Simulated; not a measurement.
An added Mg started as a split pair with a P atom in zincblende AlP, 65 atoms, charge 0

All numbers come from an electronic-structure code (PAW, plane waves, no spin–orbit coupling) at the single k point (¼, ¼, ¼) without its symmetry partners. The atoms were relaxed with PBEsol in a fixed cell; other functionals are single points on those atoms unless said otherwise. The valence top and gap of the host come from its small cell on a dense mesh, with the band extrema sought between the mesh points, lined up by the mean potential, PBEsol gap 1.45 eV, r²SCAN gap 1.92 eV.

Relaxed structure:

```
Al P Mg
1.0
    10.94000    0.00000    0.00000
     0.00000   10.94000    0.00000
     0.00000    0.00000   10.94000
Al P Mg
32 32 1
Direct
  0.99833 0.99796 0.99843
  0.00118 0.00082 0.49032
  0.00119 0.48994 0.00123
  0.99897 0.49694 0.49739
  0.49030 0.00083 0.00124
  0.49730 0.99862 0.49739
  0.49728 0.49692 0.99909
  0.49212 0.49177 0.49215
  0.24899 0.24863 0.99782
  0.24802 0.24766 0.49671
  0.24864 0.74773 0.99825
  0.24890 0.74820 0.49623
  0.74809 0.24828 0.99825
  0.74855 0.24854 0.49623
  0.75003 0.74967 0.00719
  0.75006 0.74970 0.48482
  0.24900 0.99739 0.24905
  0.24866 0.99774 0.74815
  0.24801 0.49629 0.24808
  0.24890 0.49577 0.74862
  0.74809 0.99773 0.24874
  0.75006 0.00684 0.75013
  0.74854 0.49581 0.24895
  0.74998 0.48439 0.75018
  0.99775 0.24865 0.24905
  0.99810 0.24830 0.74815
  0.99808 0.74774 0.24874
  0.00720 0.74970 0.75013
  0.49665 0.24766 0.24808
  0.49613 0.24855 0.74862
  0.49617 0.74818 0.24896
  0.48475 0.74962 0.75018
  0.12397 0.12362 0.12404
  0.12281 0.12245 0.62297
  0.12278 0.62254 0.12293
  0.12525 0.62238 0.62283
  0.62290 0.12242 0.12293
  0.62274 0.12489 0.62283
  0.62274 0.62238 0.12529
  0.62036 0.62000 0.62053
  0.37323 0.37287 0.12370
  0.37231 0.37196 0.62358
  0.37201 0.87190 0.12452
  0.37143 0.87498 0.62119
  0.87227 0.37166 0.12452
  0.87534 0.37107 0.62119
  0.87548 0.87512 0.12587
  0.87643 0.87607 0.61992
  0.37326 0.12325 0.37332
  0.37198 0.12409 0.87231
  0.37230 0.62320 0.37237
  0.37133 0.62072 0.87553
  0.87225 0.12410 0.37203
  0.87550 0.12548 0.87560
  0.87537 0.62073 0.37147
  0.87641 0.61952 0.87647
  0.12361 0.37291 0.37333
  0.12445 0.37162 0.87231
  0.12446 0.87189 0.37203
  0.12584 0.87514 0.87560
  0.62356 0.37195 0.37238
  0.62108 0.37097 0.87553
  0.62108 0.87501 0.37147
  0.61987 0.87605 0.87648
  0.74817 0.74781 0.74810
```

Chemical potentials μ are those of reference phases of the elements at zero temperature by the same functional (the usual solids, diamond for C, grey Sn, and the molecules H2, N2, O2, F2, Cl2, Br2 and S8).

| functional | E(defect) − E(host) − Σ nμ + q·E_VBM (eV) | monopole (eV) | alignment (eV) | formation energy at E_F = VBM (eV) | moment (μB) | wall time, shared host |
| --- | --- | --- | --- | --- | --- | --- |
| PBEsol | 2.44 | 0.00 | 0.00 | 2.44 | 0.0 | 98 s (relaxation) |

**Question.** Estimate the formation energy and moment that r²SCAN gives on these atoms.

**Answer.** 3.12 eV at E_F = VBM, moment 0.0 μB.

r²SCAN one-electron levels near the gap (the ten most localised at most), from the host's valence top:

```tsv
level (eV)	spin	filling	atoms sharing it	element of the atom with most weight
-0.20	up	1.00	49.8	spread
-0.20	up	1.00	49.8	spread
-0.20	down	1.00	49.8	spread
-0.20	down	1.00	49.8	spread
2.20	up	1.00	56.0	spread
2.20	down	1.00	56.0	spread
```

All elements are taken at their own reference at once; growth conditions shift these energies, within the limits that competing phases set.

One k point and a cell of this size can leave errors of several tenths of an eV in such numbers.
